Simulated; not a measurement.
## Relaxing an invented BC₇ structure

All numbers below come from DFT PBE, scalar-relativistic, plane waves, PAW. Cutoff 420 eV, Gaussian smearing, Γ-centred meshes. Cell and atoms relax first on a coarse mesh, the cell is then made exact in the group found at 0.06 to 0.08 Å, and last on a converged mesh; the steps can't lower the symmetry of their start. No spin polarisation.

The guess for BC₇ was proposed by analogy with related compounds (R3m, No. 160). Its size is a guess.

```cif
data_structure
_symmetry_space_group_name_H-M 'P 1'
_symmetry_Int_Tables_number 1
_cell_length_a 4.6452
_cell_length_b 4.6452
_cell_length_c 4.6452
_cell_angle_alpha 68.446
_cell_angle_beta 68.446
_cell_angle_gamma 68.446
_cell_volume 83.52
loop_
_atom_site_label
_atom_site_type_symbol
_atom_site_fract_x
_atom_site_fract_y
_atom_site_fract_z
_atom_site_occupancy
B1 B 0.00000 0.00000 0.00000 1
C1 C 0.00000 0.50000 0.50000 1
C2 C 0.83333 0.83333 0.33334 1
C3 C 0.50000 0.00000 0.50000 1
C4 C 0.33334 0.83333 0.83333 1
C5 C 0.50000 0.50000 0.00000 1
C6 C 0.83333 0.33334 0.83333 1
C7 C 0.33333 0.33333 0.33333 1
```

Formation energies are uncorrected and refer to the elements' standard structures at the same level.

Question: Which structure results?

Answer: The symmetry stays R3m (No. 160). The volume per atom grows by 13.9 %, from 10.4 to 11.9 Å³. The shortest distance goes from 1.51 Å (B–C and C–C) to 1.43 Å (C–C). The ratio c/a of the conventional cell changes by a factor of 1.27. The end is written in a standard setting, so origin, axes and order of atoms can differ from the start's. Conventional cell: a = 5.040 Å, c = 12.976 Å. B is surrounded by 3 C at 1.50 Å; C on a site of symmetry m has 3 C at 1.43–1.47 Å; C on a second site of symmetry m is surrounded by 2 C at 1.43 Å and 1 B at 1.50 Å; C on a site of symmetry 3m has 3 C at 1.47 Å.

```cif
data_structure
_symmetry_space_group_name_H-M 'R3m:H'
_symmetry_Int_Tables_number 160
_cell_length_a 5.0395
_cell_length_b 5.0395
_cell_length_c 12.9763
_cell_angle_alpha 90.000
_cell_angle_beta 90.000
_cell_angle_gamma 120.000
_cell_volume 285.40
loop_
_atom_site_label
_atom_site_type_symbol
_atom_site_symmetry_multiplicity
_atom_site_Wyckoff_symbol
_atom_site_fract_x
_atom_site_fract_y
_atom_site_fract_z
_atom_site_occupancy
B1 B 3 a 0.00000 0.00000 0.00002 1
C1 C 9 b 0.66286 0.83143 0.33333 1
C2 C 9 b 0.82860 0.65720 0.00000 1
C3 C 3 a 0.00000 0.00000 0.33331 1
```

Question: Give its energy and gap.

Answer: The energy over the elements is +0.16 eV/atom and the gap on the 6×6×6 mesh of the 8-atom cell is 0 eV (a metal).

A positive value: parting into the elements would lower its energy.

The last run used Gaussian smearing of 0.10 eV. Weakly bound directions are ill-defined at this level, which has no dispersion term. An odd number of electrons in the primitive cell allows no gap without spin; a larger cell or a magnetic state could open one. The reference form of C is held partly by dispersion forces, which this level lacks. A structure relaxed within its symmetry needn't be a true minimum. Another cell of the same search, in P6/mmm, lies 31 meV/atom lower, so this cell isn't the stable form at this level.

Wall time of the runs, where recorded: PBE single point (2 runs, 8 atoms), 23 s each; PBE cell relaxation (4 runs, 8 to 16 atoms), 14 s to 9.2 min each. They ran on one thread of Arm Neoverse V2. Launch command: `dft run input.yaml --threads 1 --pin off --max-ram 2560MiB --backend cpu --events-out ev --progress --plain --runs-dir out`. This isn't a like-for-like benchmark. The hosts were shared with other jobs. The program was a development build.
